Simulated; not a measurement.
An input:

```yaml
crystal:
  lattice:
    - [3.3363744312, 0.0, 0.0]
    - [-1.6681872156, 2.889385014, 0.0]
    - [0.0, 0.0, 5.2772011096]
  atoms:
    - { symbol: Sc, position: [0.3333333333, 0.6666666667, 0.25], spin: 0.249 }
    - { symbol: Sc, position: [0.6666666667, 0.3333333333, 0.75], spin: 0.249 }
hamiltonian:
  xc: revpbe
  pseudopotentials:
    kind: paw
    paw:
      Sc: "pseudopotentials/Sc.paw"
basis:
  ecutwfc: 420
  fft_grid_basis: typed
kpoints:
  mp_grid: { grid: [6, 6, 3], shift: [0, 0, 0] }
magnetization:
  spin_polarized: true
scf:
  occupations: { method: fermi_dirac, width: 0.1 }
```

Output

```
Engine: dft, x86_64-unknown-linux-gnu
Pseudopotentials: kind: paw
Pseudopotential: Sc, paw, valence charge 11, recommended cutoff 420 eV (normal) 
Functional definition: revPBE
  parameter kappa = 1.245
  parameter beta = 0.06672455060314922
  exchange = pbe_x(kappa = kappa, mu = beta*pi^2/3)
  correlation = pbe_c(beta = beta)
Crystal: 2 atoms, lattice volume = 50.873 Å³
Basis set: ecut = 420 eV, 989 PW (Γ)
Bands: 16, of which v1, the nominal top of the filled ones, is band 11 counted from 1 (10 counted from 0)
Symmetry: 24 space group operations
Space group: P63/mmc (ITA 194), of the structure as read, at distance tolerance 3.7e-5 Å
Magnetic group: BNS 194.263 (UNI 1493), of the structure as read, at distance tolerance 3.7e-5 Å
k-points: 14 of 108
Non-local potential: Sc, projectors of the file, l = 0: 3, l = 1: 2, l = 2: 3, l = 3: 1
PAW form: soft (Blöchl's): semilocal exchange-correlation on the pseudo side does not see the compensation charge
PAW frozen core: Sc, regenerated for the run's functional, and the local potential with it (the file was generated under x = pbe(κ = 0.804, μ = 0.2195149727645171), c = pbe(β = 0.06672455060314922))
PAW one-centre angular grid: Sc, 590 points (default); XC on 64 Gauss nodes
Initial density: superposition of atomic densities (chi_scale 0.1, normalization cell)
Starting moments: Σ|m| = 0.498 μB on 2 of 2 sites
Initial wavefunctions: pseudopotential atomic-orbital guess
Functional: x = revpbe(κ = 1.245, μ = 0.2195149727645171), c = pbe(β = 0.06672455060314922)
iter 1 solved again at ethr=1.75e-3 eV; its pass at ethr=3.10e-3 eV (dr2=3.84e-1 eV) is discarded
SCF iter   1: F=—  HF=-4278.054857 eV  |F-HF|=—  |Δ(HF+E_count)|=         —  Δρ=1.81e-2 (↑1.81e-2 ↓6.93e-3)  dr2=3.84e-1  dr2_m=2.60e-2  M=0.179 μB ∫|m|=0.179 μB  β_m=0.30  ethr=1.75e-3  ⟨swp⟩=1.0  Hψ=2380  notcnv=0
Mixer restart at iter 1: flushing history
SCF iter   2: F=—  HF=-4277.943563 eV  |F-HF|=—  |Δ(HF+E_count)|=   1.11e-1  Δρ=1.24e-2 (↑1.24e-2 ↓5.32e-3)  dr2=1.89e-1  dr2_m=1.30e-2  M=0.180 μB ∫|m|=0.180 μB  β_m=0.62  ethr=1.74e-3  ⟨swp⟩=2.0  Hψ=562  notcnv=0
SCF iter   3: F=—  HF=-4277.884585 eV  |F-HF|=—  |Δ(HF+E_count)|=   5.90e-2  Δρ=1.22e-3 (↑1.22e-3 ↓1.22e-3)  dr2=1.91e-3  dr2_m=6.52e-5  M=0.176 μB ∫|m|=0.176 μB  β_m=0.75  ethr=8.58e-4  ⟨swp⟩=3.0  Hψ=834  notcnv=0
SCF iter   4: F=—  HF=-4277.891419 eV  |F-HF|=—  |Δ(HF+E_count)|=   6.83e-3  Δρ=1.73e-4 (↑1.73e-4 ↓1.36e-4)  dr2=2.46e-5  dr2_m=3.27e-6  M=0.180 μB ∫|m|=0.180 μB  β_m=0.87  ethr=8.67e-6  ⟨swp⟩=2.9  Hψ=888  notcnv=0
SCF iter   5: F=—  HF=-4277.891612 eV  |F-HF|=—  |Δ(HF+E_count)|=   1.93e-4  Δρ=1.26e-4 (↑1.26e-4 ↓8.99e-5)  dr2=4.41e-6  dr2_m=4.72e-6  M=0.187 μB ∫|m|=0.187 μB  β_m=0.94  ethr=1.12e-7  ⟨swp⟩=2.0  Hψ=540  notcnv=0
SCF iter   6: F=—  HF=-4277.891639 eV  |F-HF|=—  |Δ(HF+E_count)|=   2.63e-5  Δρ=1.17e-4 (↑1.17e-4 ↓1.12e-4)  dr2=3.93e-8  dr2_m=6.13e-6  M=0.197 μB ∫|m|=0.197 μB  β_m=0.97  ethr=2.01e-8  ⟨swp⟩=2.4  Hψ=765  notcnv=0
SCF iter   7: F=-4277.891753 eV  HF=-4277.891746 eV  |F-HF|=7.06e-6  |Δ(HF+E_count)|=   1.07e-4  Δρ=1.35e-4 (↑1.35e-4 ↓1.12e-4)  dr2=5.49e-6  dr2_m=5.82e-6  M=0.241 μB ∫|m|=0.241 μB  β_m=0.76  ethr=1.79e-10  ⟨swp⟩=3.9  Hψ=1204  notcnv=0
SCF iter   8: F=-4277.892144 eV  HF=-4277.892138 eV  |F-HF|=6.47e-6  |Δ(HF+E_count)|=   3.92e-4  Δρ=1.03e-4 (↑1.03e-4 ↓1.00e-4)  dr2=1.62e-6  dr2_m=4.48e-6  M=0.399 μB ∫|m|=0.399 μB  β_m=0.98  ethr=1.79e-10  ⟨swp⟩=4.4  Hψ=1266  notcnv=0
SCF iter   9: F=-4277.892252 eV  HF=-4277.892252 eV  |F-HF|=4.43e-9  |Δ(HF+E_count)|=   1.15e-4  Δρ=1.20e-5 (↑6.03e-6 ↓1.20e-5)  dr2=6.88e-8  dr2_m=2.48e-8  M=0.497 μB ∫|m|=0.497 μB  β_m=0.99  ethr=1.79e-10  ⟨swp⟩=5.1  Hψ=1276  notcnv=0
SCF iter  10: F=-4277.892245 eV  HF=-4277.892244 eV  |F-HF|=5.65e-7  |Δ(HF+E_count)|=   8.14e-6  Δρ=3.75e-5 (↑3.75e-5 ↓3.33e-5)  dr2=8.41e-8  dr2_m=5.73e-7  M=0.473 μB ∫|m|=0.473 μB  β_m=0.99  ethr=1.79e-10  ⟨swp⟩=4.0  Hψ=1156  notcnv=0  recentre
SCF iter  11: F=-4277.892250 eV  HF=-4277.892250 eV  |F-HF|=1.69e-7  |Δ(HF+E_count)|=   5.93e-6  Δρ=2.28e-5 (↑2.28e-5 ↓1.96e-5)  dr2=5.08e-8  dr2_m=2.03e-7  M=0.509 μB ∫|m|=0.509 μB  β_m=0.99  ethr=1.79e-10  ⟨swp⟩=3.9  Hψ=1199  notcnv=0  recentre
SCF iter  12: F=-4277.892253 eV  HF=-4277.892253 eV  |F-HF|=1.16e-9  |Δ(HF+E_count)|=   2.25e-6  Δρ=1.46e-6 (↑1.46e-6 ↓1.04e-6)  dr2=4.44e-10  dr2_m=6.52e-10  M=0.496 μB ∫|m|=0.497 μB  β_m=1.00  ethr=1.79e-10  ⟨swp⟩=3.0  Hψ=898  notcnv=0
SCF iter  13: F=-4277.892253 eV  HF=-4277.892253 eV  |F-HF|=1.46e-10  |Δ(HF+E_count)|=   7.88e-9  Δρ=4.03e-7 (↑4.03e-7 ↓3.44e-7)  dr2=3.38e-11  dr2_m=5.87e-11  M=0.497 μB ∫|m|=0.497 μB  β_m=1.00  ethr=2.02e-12  ⟨swp⟩=3.0  Hψ=871  notcnv=0
SCF iter  14: F=-4277.892253 eV  HF=-4277.892253 eV  |F-HF|=4.55e-12  |Δ(HF+E_count)|=  8.81e-10  Δρ=7.97e-8 (↑7.97e-8 ↓6.37e-8)  dr2=3.65e-12  dr2_m=1.68e-12  M=0.497 μB ∫|m|=0.497 μB  ethr=1.00e-12  ⟨swp⟩=1.0  Hψ=1357  notcnv=0
SCF 1 converged in 14 iterations: F = -4277.892253 eV  dr2 = 3.65e-12
at 2 of the mixer's solves, the last at iteration 7, it left a direction of its history that read negative out of its fit and stepped the other way along it
SCF converged after 14 iterations
Magnetization: 0.4971 μB (11.2485 up, 10.7515 down)
Absolute magnetization: 0.4972 μB (∫|ρ↑−ρ↓|, with the PAW one-centre terms)
Spin contamination: 0.0047 ħ² per cell (⟨S²⟩ above its minimum at these occupations)
Per-site moments (μB) at R_I (Å): [(0.16019949867481306, 1.347598905354483), (0.16019949867481306, 1.347598905354483)]
Free energy (F): -4277.892253 eV
Harris-Foulkes:  -4277.892253 eV  (|F-HF|=4.55e-12)
Internal energy: -4277.766199 eV  (E = F + TS)
E sigma→0 (E₀):  -4277.829226 eV
Entropy (-TS):   -0.126053 eV (-63.027 meV/atom)
Fermi energy:    8.992211 eV
--- Per-component energies (eV) ---
  E_band       = -345.687387
  E_kinetic    = 519.821910
  E_local      = -1711.084372  (includes V_loc(G=0)·N_el)
  E_nonlocal   = 164.636556
  E_hartree    = 584.572678
  E_xc         = -208.273329
  E_vxc        = -257.132452  (∫ρ·V_xc dr)
  E_paw        = -1916.525635  (= ΣΔE_a)
  E_vpaw       = -231.074314  (= ΣTr[D̂ρ^β])
  E_aug_tail   = 0.000022  (compensation charges beyond the density's cutoff)
  E_ewald      = -1710.838326
  E_core_change = -0.075702  (= ΣΔE_core)
  E_smearing   = -0.126053  (= −TS)
  E_closure    = -0.000000  (closes the sum)
  Σ components = -4277.892253   (vs F -4277.892253, Δ=0.00e0)
```

The run behind this (2 atoms in its input) took 1 s (wall time) on 4 threads (processor not recorded). The program was a development build.
